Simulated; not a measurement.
Write the native input for the program that does the following.

```yaml
Task: band structure
Functional: PBEsol
Potentials_or_basis: built-in PAW
Cutoff: "420 eV (not typed: the program's choice for these potentials)"
k_mesh: 9 × 9 × 5
Occupations: fermi-dirac, width 0.05 eV
Spin: no spin polarisation
Hubbard_terms: Cu d U = 5.3 eV
Path: "[[\"G\", \"M\", \"K\", \"G\", \"A\", \"L\", \"H\", \"A\"], [\"L\", \"M\"], [\"K\", \"H\"]]"
Points_for_each_segment_of_the_path: 14
Hubbard_projectors: ortho-atomic (the default)
Double_counting: fll (the default)
```

The system is CuO.

```xyz
4
Lattice="3.2880 0.0000 0.0000 -1.6440 2.8475 0.0000 0.0000 0.0000 5.3850" Properties=species:S:1:pos:R:3 pbc="T T T"
Cu    1.6440    0.9492    0.0000
Cu    0.0000    1.8983    2.6925
O     1.6440    0.9492    3.3667
O     0.0000    1.8983    0.6742
```

Measurements of this composition are mostly on another form, of space group No. 15.

One way to write it, as run:

input.yaml

```yaml
crystal:
  lattice:
    - [3.28802443, 0.0, 0.0]
    - [-1.64401221, 2.84751268, 0.0]
    - [0.0, 0.0, 5.38502486]
  atoms:
    - { symbol: Cu, position: [0.6666666667, 0.3333333333, 0.0] }
    - { symbol: Cu, position: [0.3333333333, 0.6666666667, 0.5] }
    - { symbol: O, position: [0.6666666667, 0.3333333333, 0.6252] }
    - { symbol: O, position: [0.3333333333, 0.6666666667, 0.1252] }
hamiltonian:
  xc: pbesol
  pseudopotentials: { kind: paw }
  hubbard: { sites: [{ species: Cu, l: d, u_eff: 5.3 }] }
kpoints:
  mp_grid: { grid: [9, 9, 5] }
  band_path:
    path:
      - [[0.0, 0.0, 0.0], [0.5, 0.0, 0.0], [0.3333333333, 0.3333333333, 0.0], [0.0, 0.0, 0.0], [0.0, 0.0, 0.5], [0.5, 0.0, 0.5], [0.3333333333, 0.3333333333, 0.5], [0.0, 0.0, 0.5]]
      - [[0.5, 0.0, 0.5], [0.5, 0.0, 0.0]]
      - [[0.3333333333, 0.3333333333, 0.0], [0.3333333333, 0.3333333333, 0.5]]
    npoints: 14
scf:
  occupations: { method: fermi_dirac, width: 0.05 }
  n_extra_bands: 10
output:
  forces: true
  stress: true
  eigenvalues: true
  fatbands: false
```

Potentials or basis: built-in PAW.

Launch:

```sh
$ dft run input.yaml --threads 2 --pin off --max-ram 5632MiB --backend cpu --events-out ev --progress --plain --runs-dir out
```

Results of the run:

```yaml
Pressure: -12.2 GPa
Largest_force: 0.065 eV/Å
Band_gap_on_the_k_mesh: none (metal or under the smearing width)
```

Caveat: the pressure holds a Pulay correction of +0.6 GPa for the finite cutoff; the run has no spin polarisation; U without spin polarisation on a metal has little footing; the PAW data sets come from PBE, with cores solved anew for the run's functional, which leaves a small shift of forces and pressure.

Run time: 10 s on 2 threads of Arm Neoverse V1, on a shared host, peak memory 0.42 GiB.
